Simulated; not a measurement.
# HgF2: a single-point run

Aim: a sound single-point run of HgF2. The structure is shown as the input types it.

Method: density functional or hybrid calculation with the settings of its input, plane waves (as first typed).

5 further runs of the same task are left out: 1 for a known fault of the program, 4 that didn't finish.

### Step 1. The structure to begin with

Symmetry: Fm-3m, No. 225, cubic system. Conventional cell: a = 5.547 Å, b = 5.547 Å, c = 5.547 Å, α = 90.00°, β = 90.00°, γ = 90.00°. Hg (site symmetry m-3m) has 8 F at 2.40 Å as nearest neighbours. Around F (site symmetry -43m) lie 4 Hg at 2.40 Å.

As a file:

```
CELL_PARAMETERS angstrom
0.00000 2.77334 2.77334
2.77334 0.00000 2.77334
2.77334 2.77334 0.00000
ATOMIC_POSITIONS crystal
Hg 0.00000 0.00000 0.00000
F 0.25000 0.25000 0.25000
F 0.75000 0.75000 0.75000
```

### Step 2. Running it

input.yaml

```yaml
crystal:
  lattice:
    - [0.0, 2.7733446788, 2.7733446788]
    - [2.7733446788, 0.0, 2.7733446788]
    - [2.7733446788, 2.7733446788, 0.0]
  atoms:
    - { symbol: Hg, position: [0.0, 0.0, 0.0] }
    - { symbol: F, position: [0.25, 0.25, 0.25] }
    - { symbol: F, position: [0.75, 0.75, 0.75] }
kpoints:
  mp_grid: { grid: [6, 6, 6] }
hamiltonian:
  xc: r2scan
scf:
  occupations: { method: fixed }
  n_extra_bands: 4
  convergence: { dr2_threshold: 0.01 }
  max_iter: 76
output:
  forces: true
  stress: true
  eigenvalues: true
```

Run with:

```bash
$ dft run input.yaml --threads 4 --pin off --max-ram 3686MiB --backend cpu --events-out ev --progress --plain --runs-dir out
```

What happens when this is run?

The program finished normally, with warnings (force scf threshold loose, stress scf threshold loose). Its log warns: «scf.convergence.dr2_threshold = 1e-2 eV is looser than this run's default, which is 1e-7 eV or tighter. The error in the forces grows as the threshold's square root ...»

The threshold asked is loose, but the program put off the close and ended at dr2 = 3.4e-7, so little accuracy was lost here.

The test: delete scf.convergence.dr2_threshold (the default then holds).

Timing: of two timed runs behind this (inputs of 3 atoms), the shorter needed 1.7 s of wall time and the longer 2 s, on 4 threads (processor not recorded). Of these: r2SCAN single point, 2 s. The program was a development build.
